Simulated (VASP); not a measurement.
Write the native input for VASP 6.6.1 that does the following.

```
Task                   : single point
Functional             : PBE
Potentials or basis    : VASP PAW PBE potentials, release 64 (Al, O, H)
Cutoff                 : 400 eV
k mesh                 : 1 × 1 × 1
Occupations            : gaussian, width 0.05 eV
Spin                   : no spin polarisation
Further INCAR settings : LREAL = Auto; ALGO = Normal; EDIFF = 1e-06; NBANDS = 243; ISYM = 0
```

The structure of Al32H2O49 lies in POSCAR:

```
Al32H2O49                               
1.0
    9.5180000000      0.0000000000      0.0000000000
   -4.7590000000      8.2428297932      0.0000000000
    0.0000000000      0.0000000000     23.6715122133
  Al              O               H             
    32    49     2
Selective dynamics
Direct
     0.0000000000000000    0.0000000000000000    0.1970793679999971   F   F   F
     0.3338789136870193    0.1662303889172645    0.3812006909887435   T   T   T
     0.3309810775518759    0.1664869960461864    0.2694304606252733   T   T   T
     0.1670400863291539    0.3339965461253029    0.4233254932437735   T   T   T
     0.9979798563452522    0.9984638329913343    0.3698946280993218   T   T   T
     0.3333333332999970    0.1666666667000030    0.1056121796000014   F   F   F
     0.1666666667000030    0.3333333332999970    0.1764151007999999   F   F   F
     0.1638322687553782    0.3326338518137308    0.2882003553484610   T   T   T
     0.0000000000000000    0.5000000000000000    0.1970793679999971   F   F   F
     0.3387528156619190    0.6685261114656545    0.3804806753731074   T   T   T
     0.3336547472715036    0.6663119421886703    0.2690995175605287   T   T   T
     0.1698650527023266    0.8331313358618655    0.4241317668338804   T   T   T
     0.0027382744046379    0.5015906146993829    0.3697370789974870   T   T   T
     0.3333333332999970    0.6666666667000030    0.1056121796000014   F   F   F
     0.1666666667000030    0.8333333332999970    0.1764151007999999   F   F   F
     0.1690665913042071    0.8341604197293258    0.2887691998045630   T   T   T
     0.5000000000000000    0.0000000000000000    0.1970793679999971   F   F   F
     0.8327595875925393    0.1605375427968007    0.3809127932704612   T   T   T
     0.8310513334318241    0.1630639758253720    0.2693988297932933   T   T   T
     0.6694090985493134    0.3300054620740283    0.4048546480546567   T   T   T
     0.5036094412823547    0.9958649672915463    0.3699481974644666   T   T   T
     0.8333333332999970    0.1666666667000030    0.1056121796000014   F   F   F
     0.6666666667000030    0.3333333332999970    0.1764151007999999   F   F   F
     0.6668366272395894    0.3336548170428279    0.2862311525374000   T   T   T
     0.5000000000000000    0.5000000000000000    0.1970793679999971   F   F   F
     0.8387782963732764    0.6702981795028108    0.3790620291091782   T   T   T
     0.8359517588151044    0.6691549297291720    0.2686140521006764   T   T   T
     0.6682738226443050    0.8493027877676230    0.4486273116602221   T   T   T
     0.4939565110401256    0.4964807293282751    0.3645493200771399   T   T   T
     0.8333333332999970    0.6666666667000030    0.1056121796000014   F   F   F
     0.6666666667000030    0.8333333332999970    0.1764151007999999   F   F   F
     0.6670190621588491    0.8330204769249430    0.2897319883293313   T   T   T
     0.1531200000000013    0.0000000000000000    0.1410136402000006   F   F   F
     0.0000000000000000    0.1531200000000013    0.1410136402000006   F   F   F
     0.3468799999999987    0.3468799999999987    0.1410136402000006   F   F   F
     0.4958942012053151    0.1718116360785232    0.3282638682341471   T   T   T
     0.3306673286297427    0.3199416832187167    0.3249304707284875   T   T   T
     0.1791298808188201    0.0111961075935952    0.3264279470621584   T   T   T
     0.3487598004691089    0.0084508886186293    0.4180620601583415   T   T   T
     0.9914417802915011    0.3370142856929312    0.4175711336544644   T   T   T
     0.1626613570057640    0.1540621232855798    0.4182317417614571   T   T   T
     0.0106258248953805    0.3334346899233525    0.2341276703199227   T   T   T
     0.1647898272594432    0.1789945160602368    0.2332861563582747   T   T   T
     0.3195967968647174    0.4858397599822231    0.2331556823998679   T   T   T
     0.1531200000000013    0.5000000000000000    0.1410136402000006   F   F   F
     0.0000000000000000    0.6531200000000013    0.1410136402000006   F   F   F
     0.3468799999999987    0.8468799999999987    0.1410136402000006   F   F   F
     0.4884956933247855    0.6635791490111236    0.3248384123064814   T   T   T
     0.3348829367922649    0.8223665709028896    0.3261379664938810   T   T   T
     0.1777701985074178    0.5100849763192712    0.3262886917862952   T   T   T
     0.3492128327441438    0.5068770496380771    0.4170042477592995   T   T   T
     0.9943993375556678    0.8379208519909740    0.4183165732512500   T   T   T
     0.1649712895951774    0.6531973927004857    0.4181605019342768   T   T   T
     0.0149946968695896    0.8352135447474706    0.2333677208581884   T   T   T
     0.1664334340837527    0.6794456876262708    0.2334261530262186   T   T   T
     0.3224814336609054    0.9882907685105828    0.2341021888746624   T   T   T
     0.6531200000000013    0.0000000000000000    0.1410136402000006   F   F   F
     0.5000000000000000    0.1531200000000013    0.1410136402000006   F   F   F
     0.8468799999999987    0.3468799999999987    0.1410136402000006   F   F   F
     0.9884721177857767    0.1665474376155644    0.3260914080184449   T   T   T
     0.8279652990259393    0.3249194174546678    0.3285084416051591   T   T   T
     0.6792199581026069    0.0129753559412714    0.3241770644425275   T   T   T
     0.8430922533539486    0.0010651551551146    0.4165528149569688   T   T   T
     0.4979257834599999    0.3450011251950276    0.4157473451983625   T   T   T
     0.6626485501707645    0.1502354901661306    0.4177625212033526   T   T   T
     0.5125032100354345    0.3334418650797322    0.2336827918108874   T   T   T
     0.6665627043155051    0.1802129033623762    0.2332366866575896   T   T   T
     0.8207648472127359    0.4874962394784092    0.2334882128326498   T   T   T
     0.6531200000000013    0.5000000000000000    0.1410136402000006   F   F   F
     0.5000000000000000    0.6531200000000013    0.1410136402000006   F   F   F
     0.8468799999999987    0.8468799999999987    0.1410136402000006   F   F   F
     0.9911970162938915    0.6675522414101421    0.3256053207123544   T   T   T
     0.8326505546250839    0.8184416482824509    0.3264136789597412   T   T   T
     0.6767533258482862    0.5091745539773940    0.3269059688844762   T   T   T
     0.8452865163051861    0.5100437685338115    0.4169379915148798   T   T   T
     0.4984998339908822    0.8367465501443304    0.4162633550024298   T   T   T
     0.6627630316981856    0.6600628126006700    0.4205932965997695   T   T   T
     0.5133846458331097    0.8337539517811193    0.2332957391981476   T   T   T
     0.6662437072571249    0.6781232461560358    0.2336782293027496   T   T   T
     0.8210563060934349    0.9852689188917374    0.2334572587930321   T   T   T
     0.6596607220075239    0.8189240497767678    0.5208738397241462   T   T   T
     0.7605766224566974    0.8617501041524364    0.5414961624321799   T   T   T
     0.6311783520675374    0.5844222553569607    0.4525064154931717   T   T   T
```

The cell was built by a generator and needn't be a form met in nature.

These files were run (other wordings do the same):

INCAR

```
ALGO = Normal
EDIFF = 1E-6
ENCUT = 400
GGA = PE
ISIF = 2
ISMEAR = 0
ISYM = 0
LASPH = True
LCHARG = False
LREAL = Auto
LWAVE = False
NBANDS = 243
NELM = 100
PREC = Accurate
SIGMA = 0.05
```

KPOINTS

```
k-points
0
Gamma
  1 1 1
```

Potentials or basis: VASP PAW PBE potentials, release 64 (Al, O, H).

Run with:

```bash
$ cat potpaw_PBE.64/Al/POTCAR potpaw_PBE.64/O/POTCAR potpaw_PBE.64/H/POTCAR > POTCAR
$ mpirun -np 8 vasp_gam > vasp.out
```

It gave:

```yaml
Largest_force: 6.429 eV/Å
Band_gap_on_the_k_mesh: 0.49 eV, direct
```

Run time: 110 s on 8 MPI ranks on Intel(R) Xeon(R) 6975P-C (Granite Rapids), on a shared host, peak memory 0.38 GiB a rank.
